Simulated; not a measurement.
**Sr$_{2}$AsI single point**

input.yaml

```yaml
crystal:
  lattice:
    - [2.256737, 3.90878, 0.0]
    - [-2.256737, 3.90878, 0.0]
    - [-2.256737, 1.302923, 7.626817]
  atoms:
    - { symbol: As, position: [0.5, 0.0, 0.5] }
    - { symbol: I, position: [0.0, 0.0, 0.0] }
    - { symbol: Sr, position: [0.2313, 0.5374, 0.6939] }
    - { symbol: Sr, position: [0.7687, 0.4626, 0.3061] }
  symmetry: { tolerance: 0.0003 }
kpoints:
  mp_grid: { grid: [6, 6, 6], shift: [0, 0, 0] }
  band_path:
    path:
      - [0.0, 0.0, 0.0]
      - [0.0, 0.0, 0.5]
      - [0.31387694, -0.31387694, 0.18612306]
      - [0.31387694, -0.37224612, -0.18612306]
      - [0.5, 0.0, 0.0]
      - [0.0, 0.0, 0.0]
      - [0.34306153, -0.34306153, -0.34306153]
      - [0.31387694, -0.34306153, 0.0]
      - [0.0, -0.5, 0.0]
      - [0.0, 0.0, 0.0]
    npoints: 7
magnetization:
  noncollinear: true
  spin_orbit: true
scf:
  occupations: { method: cold, width: 0.0584 }
  lower_state_search: "off"
  max_iter: 200
hamiltonian:
  pseudopotentials: { kind: paw_fr }
  xc: r2scan
basis:
  ecutwfc: 500
  fft_grid_basis: typed
output:
  forces: true
  stress: true
  eigenvalues: true
  bader: true
  populations: true
  elf: true
  write_potential: true
  volumetric_format: npy
  dos:
    e_range: [-12, 8]
    de: 0.05
    projected: { site_lists: { As: [As], I: [I], Sr: [Sr] } }
    method: { smearing: { sigma: 0.1, scheme: gaussian } }
  write_density: true
checkpoint:
  read: saved_state
```

Command:

```sh
dft run input.yaml --threads 2 --pin off --max-ram 5120MiB --backend cpu --events-out ev --progress --plain --runs-dir out
```

The run starts from an earlier solution of this cell. The state carries no moments; the state need not be the lowest.

Parts of the output:

```
Warning: crystal.lattice misses the space group found at crystal.symmetry.tolerance 3.0e-4 in a digit that the deck types, which is why this is a warning: making the lattice exact moves one of its numbers by a whole unit of that number's last typed decimal, or more. The operation that it misses by the most changes a squared length by the fraction 1.62e-6.
Pseudopotentials: kind: paw_fr
Pseudopotential: As, paw_fr, valence charge 15, recommended cutoff 500 eV (meta_gga), As.paw#standard-fr
Pseudopotential: I, paw_fr, valence charge 17, recommended cutoff 500 eV (meta_gga), I.paw#standard-fr
Pseudopotential: Sr, paw_fr, valence charge 10, recommended cutoff 500 eV (meta_gga), Sr.paw#standard-fr
Functional definition: r2SCAN
  exchange = r2scan_x(k0 = k0, k1 = k1, a1 = a1)
  correlation = r2scan_c
Crystal: 4 atoms, lattice volume = 134.554 Å³
Basis set: ecut = 500 eV, 3417 PW (Γ), exchange–correlation on 144×144×240 points (64 copies of the dense FFT grid, shifted against one another)
Bands: 64, of which v1, the nominal top of the filled ones, is band 52 counted from 1 (51 counted from 0)
Symmetry: 12 space group operations + 12 with time reversal
Magnetic group: BNS 166.98 (UNI 1328), of the structure as read, at distance tolerance 1.5e-3 Å
k-points: 32 of 216
Initial density: read from a saved state, or passed on in memory by an earlier SCF of this step, an earlier step, the calling program or the single point that the run made first
Functional: x = r2scan, c = r2scan; τ floored in thin density (d = 2e-4 eV/Å³)
SCF iter   1: F=—  Δρ=2.08e-3  dr2=6.37e-4  dr2_τ=2.14e-4  dr2_m=0.00e0 (ungated)  |M|=0.00e0 ∫|m|=0.00e0 μB
SCF iter   2: F=—  S|Δr|=    0.00e0  Δρ=1.48e-3  dr2=2.74e-4  dr2_τ=5.09e-5  dr2_m=0.00e0 (ungated)  |M|=0.00e0 ∫|m|=0.00e0 μB
SCF iter   3: F=—  S|Δr|=    0.00e0  Δρ=5.48e-4  dr2=5.23e-5  dr2_τ=7.46e-6  dr2_m=0.00e0 (ungated)  |M|=0.00e0 ∫|m|=0.00e0 μB
SCF iter   4: F=—  S|Δr|=    0.00e0  Δρ=3.14e-5  dr2=1.76e-6  dr2_τ=2.05e-8  dr2_m=0.00e0 (ungated)  |M|=0.00e0 ∫|m|=0.00e0 μB
SCF iter   5: F=—  S|Δr|=    0.00e0  Δρ=1.64e-5  dr2=3.83e-7  dr2_τ=3.16e-9  dr2_m=0.00e0 (ungated)  |M|=0.00e0 ∫|m|=0.00e0 μB
SCF iter   6: F=-19485.8224 eV  S|Δr|=    0.00e0  Δρ=3.64e-6  dr2=1.56e-8  dr2_τ=2.82e-10  dr2_m=0.00e0 (ungated)  |M|=0.00e0 ∫|m|=0.00e0 μB
Magnetization: |M| = 0.0000 μB,  M = (+0.0000, +0.0000, +0.0000) μB
Absolute magnetization: 0.0000 μB (∫|m|)
  site 0: m = (+0.0000, +0.0000, +0.0000) μB, |m| = 0.0000 μB  (R = 1.24 Å)
  site 1: m = (+0.0000, +0.0000, +0.0000) μB, |m| = 0.0000 μB  (R = 1.44 Å)
  site 2: m = (+0.0000, +0.0000, +0.0000) μB, |m| = 0.0000 μB  (R = 1.24 Å)
  site 3: m = (+0.0000, +0.0000, +0.0000) μB, |m| = 0.0000 μB  (R = 1.24 Å)
Free energy (F): -19485.8224 eV
Harris-Foulkes:  -19485.8224 eV  (|F-HF|=2.28e-8)
Internal energy: -19485.8224 eV  (E = F + TS)
E sigma→0 (E₀):  -19485.8224 eV
Fermi energy:    8.1354 eV
--- Forces (eV/Å), atoms counted from 1 ---
  atom   1  As     0.0000     0.0000     0.0000
  atom   2  I      0.0000     0.0000     0.0000
  atom   3  Sr     0.0000     0.0000     0.5888
  atom   4  Sr     0.0000     0.0000    -0.5888
--- Stress (GPa, compression-positive) ---
        3.1555       0.0000       0.0000
        0.0000       3.1555       0.0000
        0.0000       0.0000       3.2294
  P = ⅓ Tr σ = 3.1801 GPa (31.801 kbar)
--- Löwdin populations: 4 sites ---
  site symbol       q [e]
     0     As     16.9457
     1      I     17.6681
     2     Sr      8.4402
     3     Sr      8.4402
  spilling = 0.0097 (of n_electrons = 52.0000)
--- Bader charges: 4 sites ---
  site symbol  charge [e]  shift [e]  m_x [muB]  m_y [muB]  m_z [muB]
     0     As     -2.0031     0.0000     0.0000     0.0000     0.0000
     1      I     -0.8489     0.0000     0.0000     0.0000     0.0000
     2     Sr      1.4260     0.0000     0.0000     0.0000     0.0000
     3     Sr      1.4260     0.0000     0.0000     0.0000     0.0000
```

Origin: a known structure type with other elements, at an estimated volume, so it need not be a known compound.

It took 2.7 min on 2 threads of Arm Neoverse V1, with other jobs on the host, peak memory 1.5 GiB, starting from a saved density.
